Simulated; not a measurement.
Theory: DFT PBE, scalar-relativistic, plane waves, PAW. Settings: cutoff 420 eV, Γ-centred meshes spaced at most about 0.3 Å⁻¹, and about 0.25 Å⁻¹ or finer for metals (2π included), Gaussian smearing. No spin polarisation.

Temperature and zero-point effects are left out.

Compare these two cells of Sn3GeSe, each relaxed at this level.

A.

```
Sn Ge Se
1.0
     5.41000    0.00000    0.00000
     0.00000    5.41000    0.00000
     0.00000    0.00000    5.41000
Sn Ge Se
3 1 1
Direct
  0.00000 0.50000 0.50000
  0.50000 0.00000 0.50000
  0.50000 0.50000 0.00000
  0.50000 0.50000 0.50000
  0.00000 0.00000 0.00000
```

B.

```
Sn Ge Se
1.0
     3.27500    1.89082    4.61677
    -3.27500    1.89082    4.61677
     0.00000   -3.78164    4.61677
Sn Ge Se
3 1 1
Direct
  0.48871 0.95591 0.48871
  0.48871 0.48871 0.95591
  0.95591 0.48871 0.48871
  0.17183 0.17183 0.17183
  0.45686 0.45686 0.45686
```

Question: Which is lower in energy, and by how much?

Answer: B is lower, by 290 meV/atom. A has the antiperovskite type, space group Pm-3m (No. 221), 31.7 Å³/atom and no gap on its mesh; B has space group R3m (No. 160), 34.3 Å³/atom and no gap. Counting Ge or Sn atoms around Se (for each partner element, those within 1.25 times its shortest distance or 1.15 times the sum of covalent radii, where it is the nearest in units of that sum or under 1.3; the shortest distance is added where it is long for a bond), A has Se 12 from 3.8 Å and B has Se 6. The lower one is the more open, so pressure narrows the difference. Even the lower one lies +0.19 eV/atom against the reference forms of the elements (uncorrected), so neither is stable at this level. In A, Sn has 2 Ge at 2.71 Å, 4 Se at 3.83 Å and 8 Sn at 3.83 Å; Ge is surrounded by 6 Sn at 2.71 Å; Se is surrounded by 12 Sn at 3.83 Å (long contacts). In B, Sn is surrounded by 1 Ge at 2.79 Å, 1 Se at 2.85 Å, 2 Sn at 3.06 Å, 1 Se at 3.14 Å and 2 Sn at 3.49 Å; around Ge lie 3 Sn at 2.79 Å; Se has 3 Sn at 2.85 Å and 3 Sn at 3.14 Å. Both come from invented guesses. The lowest form computed isn't among them: it has space group P4mm (No. 99), 30.2 Å³/atom and lies 116 meV/atom below the best shown.

The zero gap of Pm-3m, R3m may come from the functional, which often closes small gaps. Cells relaxed within their symmetry can be saddle points. Some candidate types were left out of the draw beforehand, so a known form may be missing.
